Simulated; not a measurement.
Theory: DFT PBE, scalar-relativistic, plane waves, PAW. All cells share a 420 eV cutoff and Γ-centred k meshes spaced about 0.3 Å⁻¹ or finer (0.25 for metals, 2π included). No spin polarisation in the final relaxations.

These are static total energies at zero pressure. All come from trial cells, and lower structures may exist.

Question: Order these relaxed structures of LaH by energy, lowest first, with the energy over the lowest of them.
1.

```
CELL_PARAMETERS angstrom
0.00000 2.63235 2.63235
2.63235 0.00000 2.63235
2.63235 2.63235 0.00000
ATOMIC_POSITIONS crystal
La 0.00000 0.00000 0.00000
H 0.50000 0.50000 0.50000
```

2.

```
CELL_PARAMETERS angstrom
3.84240 0.00000 0.00000
-1.92120 3.32762 0.00000
0.00000 0.00000 5.95700
ATOMIC_POSITIONS crystal
La 0.33333 0.66667 0.25000
La 0.66667 0.33333 0.75000
H 0.00000 0.00000 0.00000
H 0.00000 0.00000 0.50000
```

3.

```
CELL_PARAMETERS angstrom
4.04506 0.00000 0.00000
-2.02253 3.50313 0.00000
0.00000 0.00000 6.24473
ATOMIC_POSITIONS crystal
La 0.66667 0.33333 0.73376
La 0.33333 0.66667 0.26624
H 0.66667 0.33333 0.33956
H 0.33333 0.66667 0.66044
```

4.

```
CELL_PARAMETERS angstrom
6.06427 0.00000 0.00000
-3.03213 5.25181 0.00000
0.00000 0.00000 3.89848
ATOMIC_POSITIONS crystal
La 0.33633 0.33633 0.50000
La 0.66367 0.00000 0.83333
La 0.00000 0.66367 0.16667
H 0.57257 0.57257 0.00000
H 0.42743 0.00000 0.33333
H 0.00000 0.42743 0.66667
```

Answer: 1 (0 meV/atom), 3 (45 meV/atom), 2 (95 meV/atom), 4 (130 meV/atom). Forms: 1 rock salt type, Fm-3m; 3 P-3m1; 2 anti-nickel arsenide type, P6_3/mmc; 4 P3_121. Counting H atoms around La (those within 1.25 times the shortest such distance or 1.15 times the sum of covalent radii): cell 1 has La 6; cell 3 has La 4; cell 2 has La 6; cell 4 has La 4.

With hydrogen, zero-point motion can shift such differences by 10 meV/atom or more. With atoms moved at random, Fm-3m, P-3m1 and P6_3/mmc came back. Without a clear test, and held by symmetry: P3_121.

Some structure types and database cells were kept out of the candidates from the start, so a known form may be missing.

Timing: 8 of the runs behind this (PBE cell relaxation; inputs of 2 to 6 atoms) took 7.3 to 97 s of wall time each (median 31 s), on one thread of Arm Neoverse V1. Launch command: `dft run input.yaml --threads 1 --pin off --max-ram 2560MiB --backend cpu --events-out ev --progress --plain --runs-dir out`. The hosts were shared, so the times are rough. The program was a development build.
